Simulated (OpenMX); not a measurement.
A run of OpenMX 3.8.5:

HgSe.dat

```
System.CurrrentDirectory             ./
System.Name                          HgSe
DATA.PATH                            ./DFT_DATA13
level.of.stdout                      1
level.of.fileout                     1
Species.Number                       2
<Definition.of.Atomic.Species
  Hg  Hg8.0-s3p2d2f1         Hg_PBE13
  Se  Se7.0-s3p2d2           Se_PBE13
Definition.of.Atomic.Species>

Atoms.Number                         2
Atoms.SpeciesAndCoordinates.Unit     FRAC
<Atoms.SpeciesAndCoordinates
    1  Hg    0.0000000000    0.5000000000    0.5000000000   9.000  9.000
    2  Se    0.0000000000    0.0000000000    0.0000000000   3.000  3.000
Atoms.SpeciesAndCoordinates>

Atoms.UnitVectors.Unit               Ang
<Atoms.UnitVectors
    -1.9723878516    2.8334551746    3.2302764600
     1.9723878516   -2.8334551746    3.2302764600
     1.9723878516    2.8334551746   -3.2302764600
Atoms.UnitVectors>

scf.XcType                           GGA-PBE
scf.SpinPolarization                 off
scf.ElectronicTemperature            580.226
scf.energycutoff                     500.0
scf.maxIter                          100
scf.EigenvalueSolver                 band
scf.Kgrid                            7 7 7
scf.Mixing.Type                      rmm-diisk
scf.Init.Mixing.Weight               0.05
scf.Min.Mixing.Weight                0.001
scf.Max.Mixing.Weight                0.3
scf.Mixing.History                   25
scf.Mixing.StartPulay                8
scf.criterion                        1.0e-8
scf.stress.tensor                    on
MD.Type                              nomd
Band.dispersion                      on
Band.Nkpath                          13
<Band.kpath
    8   0.000000  0.000000  0.000000   -0.343206  0.343206  0.343206  G X
    4  -0.343206  0.343206  0.343206   -0.285557  0.285557  0.400856  X L
    4  -0.285557  0.285557  0.400856    0.000000  0.000000  0.500000  L T
    4   0.000000  0.000000  0.500000    0.250000  0.250000  0.250000  T W
    4   0.250000  0.250000  0.250000    0.000000  0.500000  0.000000  W R
    4   0.000000  0.500000  0.000000    0.343206  0.656794 -0.343206  R X1
    4   0.343206  0.656794 -0.343206    0.500000  0.500000 -0.500000  X1 Z
    7   0.500000  0.500000 -0.500000    0.000000  0.000000  0.000000  Z G
    7   0.000000  0.000000  0.000000    0.442350 -0.442350  0.442350  G Y
    5   0.442350 -0.442350  0.442350    0.500000  0.000000  0.000000  Y S
    6   0.500000  0.000000  0.000000    0.250000  0.250000  0.250000  S W
    4   0.285557 -0.285557  0.599144    0.442350 -0.442350  0.442350  L1 Y
    4   0.557650  0.442350 -0.442350    0.500000  0.500000 -0.500000  Y1 Z
Band.kpath>
```

Potentials or basis: OpenMX 2013 PBE set, Hg8.0-s3p2d2f1, Se7.0-s3p2d2, grid cutoff 500 Ry.

Launch:

```console
$ openmx HgSe.dat -nt 1 > HgSe.std
```

Hardware: 1 thread of Arm Neoverse V1, with other jobs on the host.

Question: How long does it take, and how much memory?

Answer: Wall time 79 s on 1 thread of Arm Neoverse V1 (shared host), peak memory 1.1 GiB. Counts: k points 172, basis 45, scf iterations 16.
